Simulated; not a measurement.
Molecular dynamics on a 1×1×1 supercell (4 atoms) of MgCdTe2 (ordering on zincblende), relaxed with r2SCAN. Forces come from PBEsol in a PAW code: Langevin thermostat and barostat (NPT), 1700 K, steps of 1 fs. Spin polarisation is off, nuclei are classical, and the run is far too short for thermal averages. The structure comes from a prototype and may be hypothetical.

```yaml
crystal:
  lattice:
    - [2.3046853897, 1.3306107302, 7.5031713383]
    - [-2.3046853897, 1.3306107302, 7.5031713383]
    - [0.0, -2.6612214603, 7.5031713383]
  atoms:
    - { symbol: Mg, position: [1.0008270698, 0.0008270698, 0.0008270698] }
    - { symbol: Cd, position: [0.4994689552, 0.4994689552, 0.4994689552] }
    - { symbol: Te, position: [0.3733188524, 0.3733188524, 0.3733188524] }
    - { symbol: Te, position: [0.8763851227, 0.8763851227, 0.8763851227] }
kpoints:
  mp_grid: { grid: [4, 4, 4] }
hamiltonian:
  xc: pbesol
scf:
  occupations: { method: fermi_dirac, width: 0.146 }
md:
  ensemble: npt_langevin
  temperature: 1700
  timestep: 1.0
  n_steps: 40
  initial_velocities: maxwell_boltzmann
  seed: 4558
```

Run as `dft run input.yaml --threads 4 --pin off --max-ram 3686MiB --backend cpu --events-out ev --progress --plain --runs-dir out`. Wall time 2.7 min on 4 threads of Arm Neoverse V1, with other jobs on the host, load about 1.0 per core; peak host memory 0.61 GiB.

| step | t (fs) | T (K) | free energy F from step 0 (meV/atom) | kinetic energy (meV/atom) | pressure (GPa) | volume (Å³/atom) | largest force (eV/Å) |
| --- | --- | --- | --- | --- | --- | --- | --- |
| 0 | 0 | 1275 | 0.0 | 164.8 | -0.24 | 34.51 | 0.09 |
| 1 | 1 | 1312 | 0.2 | 169.6 | -0.22 | 34.51 | 0.13 |
| 2 | 2 | 1309 | 0.6 | 169.1 | -0.19 | 34.49 | 0.18 |
| 3 | 3 | 1335 | 1.4 | 172.6 | -0.15 | 34.47 | 0.23 |
| 4 | 4 | 1318 | 2.4 | 170.4 | -0.11 | 34.44 | 0.28 |
| 5 | 5 | 1089 | 3.6 | 140.8 | -0.14 | 34.40 | 0.33 |
| 6 | 6 | 1118 | 4.9 | 144.6 | -0.07 | 34.35 | 0.38 |
| 7 | 7 | 1088 | 6.5 | 140.7 | -0.02 | 34.31 | 0.42 |
| 8 | 8 | 950 | 8.2 | 122.8 | -0.02 | 34.28 | 0.45 |
| 9 | 9 | 882 | 9.9 | 114.0 | 0.00 | 34.26 | 0.49 |
| 10 | 10 | 803 | 11.7 | 103.7 | 0.01 | 34.23 | 0.52 |
| 11 | 11 | 754 | 13.6 | 97.4 | 0.04 | 34.21 | 0.56 |
| 12 | 12 | 594 | 15.4 | 76.8 | 0.03 | 34.18 | 0.59 |
| 13 | 13 | 667 | 17.2 | 86.2 | 0.11 | 34.15 | 0.62 |
| 14 | 14 | 636 | 19.2 | 82.3 | 0.14 | 34.13 | 0.65 |
| 15 | 15 | 661 | 21.4 | 85.5 | 0.19 | 34.12 | 0.68 |
| 16 | 16 | 621 | 23.8 | 80.2 | 0.19 | 34.13 | 0.71 |
| 17 | 17 | 699 | 26.3 | 90.4 | 0.25 | 34.13 | 0.74 |
| 18 | 18 | 707 | 29.2 | 91.4 | 0.29 | 34.12 | 0.77 |
| 19 | 19 | 919 | 32.3 | 118.8 | 0.42 | 34.12 | 0.80 |
| 20 | 20 | 956 | 35.7 | 123.5 | 0.48 | 34.11 | 0.83 |
| 21 | 21 | 825 | 39.1 | 106.6 | 0.50 | 34.08 | 0.87 |
| 22 | 22 | 644 | 42.3 | 83.2 | 0.50 | 34.04 | 0.90 |
| 23 | 23 | 719 | 45.5 | 93.0 | 0.59 | 34.03 | 0.93 |
| 24 | 24 | 787 | 48.7 | 101.8 | 0.66 | 34.02 | 0.96 |
| 25 | 25 | 628 | 51.7 | 81.1 | 0.63 | 34.02 | 0.98 |
| 26 | 26 | 800 | 54.5 | 103.4 | 0.73 | 34.02 | 1.00 |
| 27 | 27 | 796 | 57.0 | 102.9 | 0.76 | 34.02 | 1.02 |
| 28 | 28 | 878 | 59.2 | 113.4 | 0.83 | 34.01 | 1.03 |
| 29 | 29 | 804 | 61.3 | 103.9 | 0.85 | 33.99 | 1.04 |
| 30 | 30 | 825 | 63.1 | 106.6 | 0.89 | 33.97 | 1.05 |
| 31 | 31 | 797 | 64.7 | 103.0 | 0.91 | 33.96 | 1.06 |
| 32 | 32 | 868 | 66.2 | 112.2 | 0.97 | 33.95 | 1.07 |
| 33 | 33 | 776 | 67.6 | 100.3 | 0.96 | 33.93 | 1.08 |
| 34 | 34 | 736 | 68.9 | 95.1 | 0.99 | 33.91 | 1.08 |
| 35 | 35 | 867 | 70.4 | 112.1 | 1.09 | 33.89 | 1.09 |
| 36 | 36 | 739 | 72.2 | 95.6 | 1.07 | 33.87 | 1.10 |
| 37 | 37 | 656 | 74.1 | 84.8 | 1.07 | 33.86 | 1.11 |
| 38 | 38 | 670 | 75.8 | 86.6 | 1.10 | 33.86 | 1.12 |
| 39 | 39 | 643 | 77.2 | 83.2 | 1.10 | 33.86 | 1.12 |
| 40 | 40 | 696 | 78.5 | 90.0 | 1.14 | 33.85 | 1.12 |

The temperature starts at 1275 K, is lowest at step 12 (594 K, 12 fs) and ends at 696 K. The thermostat hasn't had time to restore it. The first value is 3/4 of the setting, since velocities are drawn without the motion of the centre of mass and T is counted over all atoms.

Positions (Å) and forces (eV/Å) at step 40:
```
cell (Å): 2.290 1.322 7.455; -2.290 1.322 7.455; 0.000 -2.644 7.455
Mg   2.540   1.557   7.442    -0.814  -0.382   0.150
Cd   0.081   0.077  11.353    -0.443  -0.615  -0.792
Te  -0.038   0.081   8.348     0.831   0.340   0.672
Te  -0.035  -0.037  19.644     0.426   0.656  -0.031
```
